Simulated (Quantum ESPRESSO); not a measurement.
## LiP under changes of volume

One of the cells (16.237 Å³/atom); the others are scaled copies at fixed shape and fractional positions:

```
Li P
1.0
     1.74756    1.00895    3.06963
    -1.74756    1.00895    3.06963
     0.00000   -2.01791    3.06963
Li P
1 1
Direct
  0.00778 0.00778 0.00778
  0.47122 0.47122 0.47122
```

The cell was built by a generator and needn't be a form met in nature.

| Item | Value |
| --- | --- |
| Program | Quantum ESPRESSO 7.5 |
| Functional | RPBE |
| Potentials or basis | GBRV 1.5 PBEsol |
| Cutoff | 612 eV |
| Density cutoff | 4898 eV |
| k mesh | 9 × 9 × 9 |
| Occupations | methfessel-paxton, width 0.2 eV |
| Spin | no spin polarisation |

| volume (Å³/atom) | energy over the lowest point (meV/atom) | pressure (GPa) | largest force (eV/Å) |
| --- | --- | --- | --- |
| 15.263 | 24.44 | 4.9 | 1.455 |
| 15.588 | 15.70 | 3.8 | 1.387 |
| 15.912 | 9.08 | 2.8 | 1.322 |
| 16.237 | ? | ? | ? |
| 16.562 | 1.40 | 1.1 | 1.202 |
| 16.887 | 0.00 | 0.3 | 1.147 |
| 17.211 | 0.04 | -0.3 | 1.094 |

Problem. What does the run at 16.237 Å³/atom give?

Solution. Energy over the lowest point 4.37 meV/atom; pressure 1.9 GPa; largest force 1.261 eV/Å.

Worked out: A Birch-Murnaghan fit of order 3 (a polynomial in V^(-2/3)) to the other rows has its minimum at 17.04 Å³/atom with B0 = V·E''(V) = 35 GPa and B' = 4.0 at fixed shape and positions, which overstates the stiffness. It gives 4.37 meV/atom at 16.237 Å³/atom, against the run's 4.37, and -dE/dV = 1.9 GPa, against 1.9.

Energies are extrapolated to zero smearing.

Caveats: the potentials were made for another functional, which shifts forces and pressure.

Time and hardware: 6 timed runs behind this (RPBE single point; inputs of 2 atoms) took 12 to 13 s of wall time each (median 12 s), on one thread of Intel Xeon Platinum 8488C (Sapphire Rapids). Launch command: `OMP_NUM_THREADS=1 pw.x -in pw.in > pw.out`. The hosts were shared with other jobs, which can slow a run.
